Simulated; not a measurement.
Level of theory: DFT PBE, scalar-relativistic, plane waves, PAW. All cells share a 420 eV cutoff and Γ-centred k meshes spaced about 0.3 Å⁻¹ or finer (0.25 for metals, 2π included). No spin polarisation.

Relaxed structures of Rb3NbS3, with energies over the first row. Coordination counts S atoms around Nb and Rb (those within 1.25 times the shortest such distance or 1.15 times the sum of covalent radii).

```
#   form               sites  V (Å³/atom)  coordination  ΔE (meV/atom)
1  P-62m  Rb 3g; Nb 1b; S 3f         29.5    Rb 6, Nb 6              0
2  P-62m  Rb 3f; Nb 1b; S 3g        104.1    Rb 2, Nb 3            144
```

A further structure, relaxed alike:

```cif
data_structure
_symmetry_space_group_name_H-M 'R3m:H'
_symmetry_Int_Tables_number 160
_cell_length_a 11.2431
_cell_length_b 11.2431
_cell_length_c 6.7873
_cell_angle_alpha 90.000
_cell_angle_beta 90.000
_cell_angle_gamma 120.000
_cell_volume 743.03
loop_
_atom_site_label
_atom_site_type_symbol
_atom_site_symmetry_multiplicity
_atom_site_Wyckoff_symbol
_atom_site_fract_x
_atom_site_fract_y
_atom_site_fract_z
_atom_site_occupancy
Rb1 Rb 9 b 0.80049 0.60099 0.73186 1
Nb1 Nb 3 a 0.00000 0.00000 0.89531 1
S1 S 9 b 0.76564 0.88282 0.90287 1
```

**Question.** Where does it fall in the ranking, and at what energy?

**Answer.** It is the lowest, 48 meV/atom below row 1, with space group R3m (No. 160) and 35.4 Å³/atom. Counting S atoms around Nb and Rb, this cell has Rb 6, Nb 3 and row 1 has Rb 6, Nb 6. Around Rb lie 4 S at 3.38–3.58 Å, 2 S at 3.84 Å, 2 Nb at 4.04–4.26 Å and 4 Rb at 4.11 Å; around Nb lie 3 S at 2.28 Å and 6 Rb at 4.04–4.26 Å; around S lie 1 Nb at 2.28 Å, 4 Rb at 3.38–3.58 Å and 2 Rb at 3.84 Å.

No dispersion correction is applied, so the spacing and binding between layers, chains or molecules are poorly described (P-62m at 104.1 Å³/atom), and this can change margins and order among such cells. A magnetic state wasn't ruled out in cells without spin, among them P-62m at 29.5 Å³/atom. With atoms moved at random, row 1 and the further cell came back. Row 2 had no clear such test and can be a saddle point. Some structure types and database cells were kept out of the candidates from the start, so a known form may be missing.

Wall time of the runs, where recorded: PBE cell relaxation (3 runs, 7 atoms), 55 s to 3.1 min each on one thread; PBE phonon run, 7.7 min on 3 threads. They ran on AMD EPYC 7R43 (Zen 3). Launch command of the longest: `dft run input.yaml --threads 3 --pin off --max-ram 7680MiB --backend cpu --events-out ev --progress --plain --runs-dir out`. The times give a sense of scale, and aren't a controlled comparison. The hosts were shared with other jobs. The program was a development build.
